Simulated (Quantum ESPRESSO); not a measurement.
# LiF (Griceite): zone-centre phonons, part 2 of 4

Aim: the zone-centre modes of LiF (Griceite).

Quantum ESPRESSO 7.5; DFT LDA, scalar-relativistic, plane waves, PseudoDojo norm-conserving pseudopotentials.

So far. Step 2 (A first look): A gap of 8.9 eV opens on this mesh, so the crystal is taken as an insulator; the start stands at -6.7 GPa. Step 4 (Self-consistent run for the response): The cell stands at -0.01 GPa, close enough for phonons.

## (5) Zone-centre response

At q = 0 one unit cell holds all displacements; symmetry groups them into irreducible representations that are solved one by one. The response to a field gives ε∞ and the Born charges, which polar modes need.

Input file ph.in:

```
phonons
&INPUTPH
  prefix = 'x'
  outdir = './tmp'
  fildyn = 'g.dyn'
  tr2_ph = 1.0d-18
  epsil  = .true.
/
0.000000000000 0.000000000000 0.000000000000
```

Launch:

```console
$ OMP_NUM_THREADS=1 mpirun -n 4 ph.x -nk 4 -in ph.in > ph.out
```

What it wrote:

```text
[banners, grids, parts of the stress and lines that vanish by symmetry left out]
[banner, memory and clock lines left out]
Program PHONON v.7.5

     ./tmp/x.save/

     IMPORTANT: XC functional enforced from input :
     Exchange-correlation= PW
                           (   1   4   0   0   0   0   0)
     Any further DFT definition will be discarded
     Please, verify this is what you really want

     G-vector sticks info

     Reading collected, re-writing distributed wavefunctions in ./tmp/

     Number and degeneracy of irreps per q-point
       N         xq(1)         xq(2)         xq(3)   N irreps
       1   0.000000000   0.000000000   0.000000000       2
        3   3

     Calculation of q =    0.0000000   0.0000000   0.0000000

     phonons

     bravais-lattice index     =            2
     lattice parameter (alat)  =       7.3792  a.u.
     unit-cell volume          =     100.4550 (a.u.)^3
     number of atoms/cell      =            2
     number of atomic types    =            2
     kinetic-energy cut-off    =      92.0000  Ry
     charge density cut-off    =     368.0000  Ry
     convergence threshold     =      1.0E-18
     beta                      =       0.7000
     number of iterations used =            4
     Exchange-correlation= PW
                           (   1   4   0   0   0   0   0)

     celldm(1)=    7.37922  celldm(2)=    0.00000  celldm(3)=    0.00000
     celldm(4)=    0.00000  celldm(5)=    0.00000  celldm(6)=    0.00000

     crystal axes: (cart. coord. in units of alat)
               a(1) = ( -0.5000  0.0000  0.5000 )
               a(2) = (  0.0000  0.5000  0.5000 )
               a(3) = ( -0.5000  0.5000  0.0000 )

     reciprocal axes: (cart. coord. in units 2 pi/alat)
               b(1) = ( -1.0000 -1.0000  1.0000 )
               b(2) = (  1.0000  1.0000  1.0000 )
               b(3) = ( -1.0000  1.0000 -1.0000 )

     Atoms inside the unit cell:

     Cartesian axes

     site n.  atom      mass           positions (alat units)
        1  Li      6.9400   tau(    1) = (    0.00000    0.00000    0.00000  )
        2  F      18.9984   tau(    2) = (   -0.50000    0.50000    0.50000  )

     Computing dynamical matrix for
                    q = (   0.0000000   0.0000000   0.0000000 )

     49 Sym.Ops. (with q -> -q+G )

     G cutoff =  507.5853  (  12039 G-vectors)     FFT grid: ( 32, 32, 32)
     number of k points=    72
                       cart. coord. in units 2pi/alat
        k(    1) = (   0.0000000   0.0000000   0.0000000), wk =   0.0011574
        k(    2) = (  -0.0833333   0.0833333  -0.0833333), wk =   0.0092593
        k(    3) = (  -0.1666667   0.1666667  -0.1666667), wk =   0.0092593
        [... further k-points left out ...]

     PseudoPot. # 1 for Li read from file:
     ./pseudo/Li.upf
     Pseudo is Norm-conserving, Zval =  3.0
     Using radial grid of 1944 points,  4 beta functions with:
                l(1) =   0
                l(2) =   0
                l(3) =   1
                l(4) =   1

     PseudoPot. # 2 for F  read from file:
     ./pseudo/F.upf
     Pseudo is Norm-conserving + core correction, Zval =  7.0
     Using radial grid of  824 points,  5 beta functions with:
                l(1) =   0
                l(2) =   0
                l(3) =   1
                l(4) =   1
                l(5) =   2

     Mode symmetry, O_h (m-3m)  point group:

     Electric field:
     Dielectric constant
     Born effective charges as d Force / d E

     Atomic displacements:
     There are    2 irreducible representations

     Representation     1      3 modes -  To be done

     Representation     2      3 modes -  To be done

     Alpha used in Ewald sum =   2.8000

     Electric Fields Calculation

      iter #   1   av.it.:   5.3
      thresh= 1.000E-02 alpha_mix =  0.700 |ddv_scf|^2 =  6.079E-09

      iter #   2   av.it.:  10.3
      thresh= 7.797E-06 alpha_mix =  0.700 |ddv_scf|^2 =  9.012E-11

      iter #   3   av.it.:  10.1
      thresh= 9.493E-07 alpha_mix =  0.700 |ddv_scf|^2 =  4.582E-12

      iter #   4   av.it.:  10.1
      thresh= 2.141E-07 alpha_mix =  0.700 |ddv_scf|^2 =  5.925E-14

      iter #   5   av.it.:  10.2
      thresh= 2.434E-08 alpha_mix =  0.700 |ddv_scf|^2 =  7.212E-17

      iter #   6   av.it.:  10.3
      thresh= 8.493E-10 alpha_mix =  0.700 |ddv_scf|^2 =  7.238E-20

     End of electric fields calculation

          Dielectric constant in cartesian axis

          (       2.113800281      -0.000000000       0.000000000 )
          (      -0.000000000       2.113800281       0.000000000 )
          (       0.000000000       0.000000000       2.113800281 )

          Effective charges (d Force / dE) in cartesian axis without acoustic sum rule applied (asr)

           atom    1  Li    Mean Z*:        1.04181
      Ex  (        1.04181       -0.00000       -0.00000 )
      Ey  (       -0.00000        1.04181        0.00000 )
      Ez  (       -0.00000        0.00000        1.04181 )
           atom    2  F     Mean Z*:       -1.04178
      Ex  (       -1.04178        0.00000       -0.00000 )
      Ey  (        0.00000       -1.04178        0.00000 )
      Ez  (       -0.00000        0.00000       -1.04178 )

          Effective charges Sum: Mean:        0.00003
              0.00003        0.00000       -0.00000
              0.00000        0.00003        0.00000
             -0.00000        0.00000        0.00003

          Effective charges (d Force / dE) in cartesian axis with asr applied:
           atom    1  Li    Mean Z*:        1.04180
      E*x (        1.04180       -0.00000        0.00000 )
      E*y (       -0.00000        1.04180        0.00000 )
      E*z (        0.00000       -0.00000        1.04180 )
           atom    2  F     Mean Z*:       -1.04180
      E*x (       -1.04180        0.00000       -0.00000 )
      E*y (        0.00000       -1.04180       -0.00000 )
      E*z (       -0.00000        0.00000       -1.04180 )

     Representation #   1 modes #   1   2   3

     Self-consistent Calculation

      iter #   1   av.it.:   6.9
      thresh= 1.000E-02 alpha_mix =  0.700 |ddv_scf|^2 =  2.707E-06

      iter #   2   av.it.:  10.5
      thresh= 1.645E-04 alpha_mix =  0.700 |ddv_scf|^2 =  2.542E-09

      iter #   3   av.it.:  10.7
      thresh= 5.041E-06 alpha_mix =  0.700 |ddv_scf|^2 =  1.800E-10

      iter #   4   av.it.:  10.9
      thresh= 1.342E-06 alpha_mix =  0.700 |ddv_scf|^2 =  1.210E-12

      iter #   5   av.it.:  10.5
      thresh= 1.100E-07 alpha_mix =  0.700 |ddv_scf|^2 =  3.265E-15

      iter #   6   av.it.:  10.5
      thresh= 5.714E-09 alpha_mix =  0.700 |ddv_scf|^2 =  1.155E-17

      iter #   7   av.it.:  10.2
      thresh= 3.399E-10 alpha_mix =  0.700 |ddv_scf|^2 =  3.884E-19

     End of self-consistent calculation

     Convergence has been achieved

     Representation #   2 modes #   4   5   6

     Self-consistent Calculation

      iter #   1   av.it.:   5.0
      thresh= 1.000E-02 alpha_mix =  0.700 |ddv_scf|^2 =  2.768E-07

      iter #   2   av.it.:   9.7
      thresh= 5.262E-05 alpha_mix =  0.700 |ddv_scf|^2 =  9.465E-09

      iter #   3   av.it.:  10.2
      thresh= 9.729E-06 alpha_mix =  0.700 |ddv_scf|^2 =  1.232E-11

      iter #   4   av.it.:  10.5
      thresh= 3.509E-07 alpha_mix =  0.700 |ddv_scf|^2 =  4.187E-13

      iter #   5   av.it.:  10.5
      thresh= 6.470E-08 alpha_mix =  0.700 |ddv_scf|^2 =  2.536E-15

      iter #   6   av.it.:  10.8
      thresh= 5.036E-09 alpha_mix =  0.700 |ddv_scf|^2 =  1.595E-18

      iter #   7   av.it.:  10.5
      thresh= 1.263E-10 alpha_mix =  0.700 |ddv_scf|^2 =  1.269E-19

     End of self-consistent calculation

     Convergence has been achieved

     Number of q in the star =    1
     List of q in the star:
          1   0.000000000   0.000000000   0.000000000

          Dielectric constant in cartesian axis

          (       2.113800281      -0.000000000       0.000000000 )
          (      -0.000000000       2.113800281       0.000000000 )
          (       0.000000000       0.000000000       2.113800281 )

          Effective charges (d Force / dE) in cartesian axis without acoustic sum rule applied (asr)

           atom    1  Li    Mean Z*:        1.04181
      Ex  (        1.04181       -0.00000       -0.00000 )
      Ey  (       -0.00000        1.04181        0.00000 )
      Ez  (       -0.00000        0.00000        1.04181 )
           atom    2  F     Mean Z*:       -1.04178
      Ex  (       -1.04178        0.00000       -0.00000 )
      Ey  (        0.00000       -1.04178        0.00000 )
      Ez  (       -0.00000        0.00000       -1.04178 )

          Effective charges Sum: Mean:        0.00003
              0.00003        0.00000       -0.00000
              0.00000        0.00003        0.00000
             -0.00000        0.00000        0.00003

          Effective charges (d Force / dE) in cartesian axis with asr applied:
           atom    1  Li    Mean Z*:        1.04180
      E*x (        1.04180       -0.00000        0.00000 )
      E*y (       -0.00000        1.04180        0.00000 )
      E*z (        0.00000       -0.00000        1.04180 )
           atom    2  F     Mean Z*:       -1.04180
      E*x (       -1.04180        0.00000       -0.00000 )
      E*y (        0.00000       -1.04180       -0.00000 )
      E*z (       -0.00000        0.00000       -1.04180 )

     Diagonalizing the dynamical matrix

     q = (    0.000000000   0.000000000   0.000000000 )

 **************************************************************************
     freq (    1) =       0.055534 [THz] =       1.852410 [cm-1]
     freq (    2) =       0.055534 [THz] =       1.852410 [cm-1]
     freq (    3) =       0.055534 [THz] =       1.852410 [cm-1]
     freq (    4) =      10.279135 [THz] =     342.875041 [cm-1]
     freq (    5) =      10.279135 [THz] =     342.875041 [cm-1]
     freq (    6) =      10.279135 [THz] =     342.875041 [cm-1]
 **************************************************************************

     Mode symmetry, O_h (m-3m)  point group:

     freq (   1-   3) =          1.9  [cm-1]   --> T_1u G_15  G_4- I
     freq (   4-   6) =        342.9  [cm-1]   --> T_1u G_15  G_4- I
```

Run time: 22 s. Hardware: 4 MPI ranks of Intel Xeon Platinum 8375C at 2.90GHz (Ice Lake), shared host.

This step gave:

| Quantity | Value |
| --- | --- |
| miss of the charge sum rule | 3.00e-5 e |
| largest acoustic frequency at the zone centre before the sum rule | 1.85 cm⁻¹ |
| highest optical zone-centre mode (no LO-TO term) | 342.9 cm⁻¹ |
| lowest optical zone-centre mode | 342.9 cm⁻¹ |
| mean high-frequency dielectric constant | 2.114 |
| largest Born charge in size (third of the trace) | 1.042 e |

Born charge (rows field, columns displacement), before the sum rule (e), principal values of the symmetric part by kind of site:

```csv
atom,atoms with these values,low,middle,high,mean
Li1,1,1.04,1.04,1.04,1.04
F2,1,-1.04,-1.04,-1.04,-1.04
```

In full for Li1:

```
1.04 0.00 0.00
0.00 1.04 0.00
0.00 0.00 1.04
```

High-frequency dielectric tensor:

```
2.11 0.00 0.00
0.00 2.11 0.00
0.00 0.00 2.11
```

The acoustic modes at Γ come out as far as 1.9 cm⁻¹ from zero, where they should vanish, a small numerical error; the Born charges miss their sum rule by 3.0e-5 e, which is good.

## (6) Zone-centre analysis

A rigid shift of the crystal must cost nothing, but grids and finite bases break this; the acoustic sum rule is imposed before the matrix is diagonalised again. With Born charges the intensities follow, and the static dielectric tensor.

Input file dynmat.in:

```
&INPUT
  fildyn = 'g.dyn'
  asr    = 'simple'
  fileig = 'dynmat.eig'
  lperm  = .true.
/
```

Launch:

```console
$ dynmat.x -in dynmat.in > dynmat.out
```

What it wrote:

```text
[banner, memory and clock lines left out]
Program DYNMAT v.7.5

     Reading Dynamical Matrix from file g.dyn
     ...Force constants read
     ...epsilon and Z* read
     A direction for q was not specified:TO-LO splitting will be absent

     Polarizability (A^3 units)
     multiply by 0.729253 for Clausius-Mossotti correction
         1.319387   -0.000000    0.000000
        -0.000000    1.319387    0.000000
         0.000000    0.000000    1.319387

     IR activities are in (D/A)^2/amu units

# mode   [cm-1]    [THz]      IR
    1     -0.00   -0.0000    0.0000
    2     -0.00   -0.0000    0.0000
    3      0.00    0.0000    0.0000
    4    342.88   10.2791    4.9261
    5    342.88   10.2791    4.9261
    6    342.88   10.2791    4.9261

Electronic dielectric permittivity tensor (relative, adimensional)
         2.113800   -0.000000    0.000000
        -0.000000    2.113800    0.000000
         0.000000    0.000000    2.113800

 ... with zone-center polar mode contributions
         8.117329    0.000000    0.000000
         0.000000    8.117329    0.000000
         0.000000    0.000000    8.117329
```

Run time: 0.57 s. Hardware: 1 thread.

This step gave:

| Item | Value |
| --- | --- |
| mean static dielectric constant | 8.117 |

Unit eigenvectors of the mass-weighted matrix after the sum rule; no LO-TO term. The modes at Γ (shares of kinetic energy by element, %):

```csv
mode,frequency (cm⁻¹),symmetry,Li %,F %
1,0.0,acoustic,27,73
2,0.0,acoustic,27,73
3,0.0,acoustic,27,73
4,342.9,T1u,73,27
5,342.9,T1u,73,27
6,342.9,T1u,73,27
```

Displacements in mode 5 (342.9 cm⁻¹), the largest set to 1:
```
Li1  0.00  0.00  1.00
F2   0.00  0.00 -0.37
```

Degenerate modes summed, no LO-TO term. Infrared lines, with heights relative to the strongest:

```csv
position (cm⁻¹),lines merged,label,"IR intensity, relative"
343,3,T1u,100
```

Static dielectric tensor (ions relaxed, fixed cell):

```
8.12 0.00 0.00
0.00 8.12 0.00
0.00 0.00 8.12
```

The rule moves no optical mode by more than 0.1 cm⁻¹.

## (7) The LO-TO splitting (1 0 0)

A longitudinal polar mode sets up a macroscopic field that stiffens it; the term hangs on the direction from which q goes to zero.

Input file dynmat.in:

```
&INPUT
  fildyn = 'g.dyn'
  asr    = 'simple'
  fileig = 'dynmat.eig'
  q(1)   = 1.0
  q(2)   = 0.0
  q(3)   = 0.0
/
```

Launch:

```console
$ dynmat.x -in dynmat.in > dynmat.out
```

What it wrote:

```text
[banner, memory and clock lines left out]
Program DYNMAT v.7.5

     Reading Dynamical Matrix from file g.dyn
     ...Force constants read
     ...epsilon and Z* read

     Polarizability (A^3 units)
     multiply by 0.729253 for Clausius-Mossotti correction
         1.319387   -0.000000    0.000000
        -0.000000    1.319387    0.000000
         0.000000    0.000000    1.319387

     IR activities are in (D/A)^2/amu units

# mode   [cm-1]    [THz]      IR
    1     -0.00   -0.0000    0.0000
    2     -0.00   -0.0000    0.0000
    3     -0.00   -0.0000    0.0000
    4    342.88   10.2791    4.9261
    5    342.88   10.2791    4.9261
    6    671.91   20.1433    4.9261
```

Run time: 0.57 s. Hardware: 1 thread.

Read from the output:

* highest mode moved by the LO-TO term: 671.9 cm⁻¹

Zone-centre frequencies as printed; negative means imaginary. Modes:

```csv
mode,frequency (cm⁻¹)
1,0
2,0
3,0
4,342.9
5,342.9
6,671.9
```

The field moves one mode, from 343 to 672 cm⁻¹; the others stay.

## (8) Self-consistent run for the response, volume × 0.94

Bonds stiffen under compression, so frequencies follow the volume; the atoms are not relaxed anew.

Input file scf.in:

```
&CONTROL
  calculation = 'scf'
  prefix      = 'x'
  outdir      = './tmp'
  pseudo_dir  = './pseudo'
  tprnfor     = .true.
  tstress     = .true.
/
&SYSTEM
  ibrav       = 2
  celldm(1)   = 7.228582
  nat         = 2
  ntyp        = 2
  ecutwfc     = 92.0
  occupations = 'fixed'
  nbnd        = 7
/
&ELECTRONS
  conv_thr         = 1.0d-12
  mixing_beta      = 0.7
  electron_maxstep = 100
/
ATOMIC_SPECIES
 Li      6.9400  Li.upf
 F      18.9984  F.upf
ATOMIC_POSITIONS crystal
 Li     0.000000000   0.000000000   0.000000000
 F      0.500000000   0.500000000   0.500000000
K_POINTS automatic
 12 12 12 0 0 0
```

Launch:

```console
$ OMP_NUM_THREADS=1 mpirun -n 4 pw.x -nk 4 -in scf.in > scf.out
```

What it wrote:

```text
[banners, grids, parts of the stress and lines that vanish by symmetry left out]
[banner, memory and clock lines left out]
Program PWSCF v.7.5

[...]
kinetic-energy cutoff     =      92.0000  Ry
     charge density cutoff     =     368.0000  Ry
     scf convergence threshold =      1.0E-12
[...]
Exchange-correlation= SLA  PW   NOGX NOGC
                           (   1   4   0   0   0   0   0)
[...]
48 Sym. Ops., with inversion, found
[...]
number of k points=    72
[...]
End of self-consistent calculation
[...]
highest occupied, lowest unoccupied level (ev):     1.8606   12.2691
!    total energy              =     -63.66200256 Ry
[...]
convergence has been achieved in   9 iterations
[...]
atom    1 type  1   force =     0.00000000    0.00000000    0.00000000
     atom    2 type  2   force =     0.00000000    0.00000000    0.00000000
     Total force =     0.000000     Total SCF correction =     0.000000
[...]
total   stress  (Ry/bohr**3)                   (kbar)     P=       61.40
[...]
XML data file, charge density, pseudopotentials, collected wavefunctions
```

The job ended after 2.6 s (4 MPI ranks; 9.6 s of CPU time).

Numbers from this step:

| Item | Value |
| --- | --- |
| volume per atom | 6.996 Å³ |
| pressure | 6.14 GPa |
| gap on the k-mesh | 10.41 eV |

(Continued in part 3 of 4.)

[Host names and launcher messages were left out of these logs when they were recorded.]

[Logs are printed without paths, hosts, clocks, repeated set-up lines and the standing remarks that a program may print on its own settings, such as how far it seeks lower states.]

[Hosts, paths, dates, database ids (printed as entryN), source tags and the programs' standing remarks are cut or masked in the printed files.]
